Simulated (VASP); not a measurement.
# MgSe in VASP: one cell, several levels of theory

MgSe in the rocksalt structure, under +2.0 % shear in the xy plane is computed at one geometry. Runs: PBE, r2SCAN. The results are then set beside those of the unnamed code for the same cell.

Code: VASP 6.6.1. PAW datasets, plane waves. The values are computed, spin-unpolarised, and not measurements.

### Step 1. The cell

The cell comes from an earlier relaxation with r2SCAN in another program, then strained, with the atoms relaxed again.

Space group Immm (No. 71), orthorhombic; conventional cell a = 3.831 Å, b = 3.908 Å, c = 5.473 Å, 20.48 Å³ an atom. Around Mg lie 6 Se at 2.74 Å; around Se lie 6 Mg at 2.74 Å.

Coordinates:

```cif
data_structure
_symmetry_space_group_name_H-M 'Immm'
_symmetry_Int_Tables_number 71
_cell_length_a 3.8314
_cell_length_b 3.9080
_cell_length_c 5.4725
_cell_angle_alpha 90.000
_cell_angle_beta 90.000
_cell_angle_gamma 90.000
_cell_volume 81.94
loop_
_atom_site_label
_atom_site_type_symbol
_atom_site_symmetry_multiplicity
_atom_site_Wyckoff_symbol
_atom_site_fract_x
_atom_site_fract_y
_atom_site_fract_z
_atom_site_occupancy
Mg1 Mg 2 a 0.00000 0.00000 0.00000 1
Se1 Se 2 c 0.50000 0.50000 0.00000 1
```

### Step 2. PBE at this geometry

File INCAR:

```
ENCUT = 520.000000
SIGMA = 0.020000
EDIFF = 1.00e-07
GGA = PE
PREC = Accurate
IBRION = -1
ISIF = 2
ISMEAR = -1
NBANDS = 11
NELM = 120
NSW = 0
LASPH = .TRUE.
LCHARG = .TRUE.
LELF = .TRUE.
LWAVE = .FALSE.
LREAL = .FALSE.
```

File KPOINTS:

```
KPOINTS created by Atomic Simulation Environment
0
Gamma
8 8 8
0 0 0
```

File KPOINTS_OPT:

```
special points
6
Reciprocal
0.0000000000 0.0000000000 0.0000000000 1
0.5000000000 0.0000000000 0.5000000000 1
0.6250000000 0.2500000000 0.6250000000 1
0.3750000000 0.3750000000 0.7500000000 1
0.5000000000 0.5000000000 0.5000000000 1
0.5000000000 0.2500000000 0.7500000000 1
```

File POSCAR:

```
Mg Se
 1.0000000000000000
     0.0270890668000000    2.7362693762000001    2.7362693762000001
     2.7362693762000001    0.0270890668000000    2.7362693762000001
     2.7633584430000000    2.7633584430000000    0.0000000000000000
 Mg  Se
   1   1
Cartesian
  0.0000000000000000  0.0000000000000000  0.0000000000000000
  2.7633584430000000  2.7633584430000000  2.7362693762000001
```

Potentials: the recommended PBE PAW datasets, 8 valence electrons in the neutral cell.

Launch:

```
> mpirun -np 1 vasp_std
```

### Step 3. r2SCAN

File INCAR:

```
ENCUT = 520.000000
SIGMA = 0.010000
EDIFF = 1.00e-07
ALGO = Normal
METAGGA = R2SCAN
PREC = Accurate
IBRION = -1
ISIF = 2
ISMEAR = 0
NBANDS = 11
NELM = 120
NSW = 0
LASPH = .TRUE.
LCHARG = .FALSE.
LWAVE = .FALSE.
LREAL = .FALSE.
```

KPOINTS is that of step 2.

KPOINTS_OPT is that of step 2.

POSCAR is that of step 2.

Q: Predict the outcome of this session. Wanted: for each run, gap; pressure; the unnamed code: gap; the unnamed code: pressure.

As calculated:

| level | gap (eV) | pressure (GPa) | unnamed code: gap (eV) | unnamed code: pressure (GPa) |
| --- | --- | --- | --- | --- |
| PBE | 1.68 | 1.12 | 1.70 | 1.24 |
| r2SCAN | 2.33 | -0.30 | 2.37 | -0.01 |

The gap spans 1.68 eV (PBE) to 2.33 eV (r2SCAN). The pressure is highest with PBE (1.1 GPa) and lowest with r2SCAN (-0.3 GPa), which orders the cells that they would relax to. The two programs agree on the gap within 0.05 eV, far less than the spread between functionals. Each program uses its own PAW datasets and cutoff. VASP's cell holds 8 valence electrons and the unnamed code's 26.

Wall-clock times with 2 atoms in the input: PBE single point, 45 s; r2SCAN single point, 2.9 min. They ran on one MPI rank of Intel Xeon Platinum 8488C. Each time covers all that its run computed. The hosts were shared, so the times are rough.
